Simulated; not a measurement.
Level of theory: DFT PBE, scalar-relativistic, plane waves, PAW. The screen uses 420 eV, coarse Γ-centred meshes (up to 0.6 Å⁻¹ on the start cell), Gaussian smearing of 0.2 eV, tolerances of 0.08 eV/Å and 0.8 GPa and 16 steps at most, with the symmetry of each start kept. No spin polarisation. Energies are free energies per atom, good to about 0.1 eV/atom between metallic cells, end volumes are rough, and groups of ends are read at 0.1 Å.

Two trial cells of Nb₂B₄Pt, not yet relaxed:

Cell 1.

```
Nb B Pt
1.0
    -2.31750    2.31750    3.87736
     2.31750   -2.31750    3.87736
     2.31750    2.31750   -3.87736
Nb B Pt
2 4 1
Direct
  0.19672 0.19672 0.00000
  0.80328 0.80328 0.00000
  0.00000 0.25700 0.25700
  0.00000 0.74300 0.74300
  0.74300 0.00000 0.74300
  0.25700 0.00000 0.25700
  0.50000 0.50000 0.00000
```

Cell 2.

```
Nb B Pt
1.0
    -2.80834    2.80834    2.24031
     2.80834   -2.80834    2.24031
     2.80834    2.80834   -2.24031
Nb B Pt
2 4 1
Cartesian
  0.0000 2.8083 1.1202
  2.8083 0.0000 1.1202
  1.6899 1.6899 0.0000
  1.1184 1.1184 2.2403
  1.1184 -1.1184 2.2403
  -1.1184 1.1184 2.2403
  0.0000 0.0000 0.0000
```

Problem. Which is lower as given, and which after relaxing?

Solution. As given, cell 2 is lower by 0.97 eV/atom. Relaxed, cell 2 is lower by 0.91 eV/atom, so the order holds. Cell 1 goes from I4/mmm at 11.9 Å³/atom to I4/mmm at 12.5 Å³/atom and gains 1.21 eV/atom. Cell 2 goes from I4/mmm at 10.1 Å³/atom to I4/mmm at 11.1 Å³/atom and gains 1.15 eV/atom. The closest pair in cell 1 goes from B–B at 1.68 Å to B–B at 1.72 Å. The closest pair in cell 2 goes from B–B at 2.24 Å to B–B at 1.75 Å. At the end: counting B atoms around Nb and Pt (those within 1.25 times the shortest such distance or 1.15 times the sum of covalent radii), cell 1 has Nb 4, Pt 8 and cell 2 has Nb 8, Pt 4. Cell 1 holds B–B nets (shortest 1.72 Å); cell 2 holds B–B units of three or more atoms (shortest 1.75 Å).

These runs have no spin–orbit coupling, which can matter for Pt.

Time and hardware: of two of the runs behind this (PBE cell relaxation; inputs of 7 atoms), the shorter needed 48 s of wall time and the longer 54 s, on one thread of Arm Neoverse V1. Launch command: `dft run input.yaml --threads 1 --pin off --max-ram 2560MiB --backend cpu --events-out ev --progress --plain --runs-dir out`. The hosts were shared, and the program was a development build.
